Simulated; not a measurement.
# ThS (zincblende structure)

Level of theory: DFT, r²SCAN, scalar-relativistic, no spin polarisation; plane waves to 500 eV with PAW datasets, 10×10×10 k-mesh, Gaussian smearing of 0.05 eV. The datasets are the program's generated set soft_2.

```cif
data_structure
_symmetry_space_group_name_H-M 'F-43m'
_symmetry_Int_Tables_number 216
_cell_length_a 6.3741
_cell_length_b 6.3741
_cell_length_c 6.3741
_cell_angle_alpha 90.000
_cell_angle_beta 90.000
_cell_angle_gamma 90.000
_cell_volume 258.97
loop_
_atom_site_label
_atom_site_type_symbol
_atom_site_symmetry_multiplicity
_atom_site_Wyckoff_symbol
_atom_site_fract_x
_atom_site_fract_y
_atom_site_fract_z
_atom_site_occupancy
Th1 Th 4 a 0.00000 0.00000 0.00000 1
S1 S 4 d 0.25000 0.25000 0.75000 1
```

This is a trial structure; measured cells of the compound in the Crystallography Open Database are in space group Fm-3m (rock salt).

The cell above was scaled in volume, its shape and atoms being fixed by the lattice's symmetry. Energies are counted from the cell above.

The cell is relaxed to zero pressure at this level.

```
V (Å³/atom)  ΔE (meV/atom)  P from the stress (GPa)
     31.077          12.38                     3.18
     31.724           2.95                     1.50
     32.372           0.00                    -0.02
     33.019           2.89                    -1.40
     33.667          11.08                    -2.64
     34.638          32.16                    -4.28
```

Q: Do the energies and the pressures agree? Compare −ΔE/ΔV between neighbouring points (1 meV/Å³ = 0.1602 GPa) with the mean of their pressures.

A: 
| interval (Å³/atom) | −ΔE/ΔV (GPa) | mean P (GPa) |
| --- | --- | --- |
| 31.08 to 31.72 | 2.3 | 2.3 |
| 31.72 to 32.37 | 0.7 | 0.7 |
| 32.37 to 33.02 | -0.7 | -0.7 |
| 33.02 to 33.67 | -2.0 | -2.0 |
| 33.67 to 34.64 | -3.5 | -3.5 |
They differ by 0.02 GPa at most.

Q: What do the two routes give for V0, B0 and B0′?

A: A third-order Birch–Murnaghan fit of the energies: V0 = 32.36 Å³/atom, B0 = 72 GPa, B0′ = 4.1. A polynomial of P in ln V, with B = −dP/d ln V at P = 0: V0 = 32.36 Å³/atom, B0 = 72 GPa, B0′ = 4.1.

B0·V0 = 72.4 GPa × 32.36 Å³ = 14.62 eV/atom sets the scale: near the minimum ΔE ≈ ½ B0 V0 x², with x = V/V0 − 1, and a pressure of 0.7 GPa squeezes the volume by about 1 %. At the ends of the curve: x = −4.0 % predicts 11.6 meV/atom and the run gives 12.4; x = +7.0 % predicts 36.1 meV/atom and the run gives 32.2. The lopsidedness is anharmonic: atoms resist being pushed together more than being pulled apart.

No spin–orbit coupling, a notable omission for heavy elements.

Time and hardware: 6 of the runs behind this (r2SCAN single point; inputs of 2 atoms) needed 5.1 to 26 s of wall time each (median 5.9 s), on 2 threads (processor not recorded). The program was a development build.
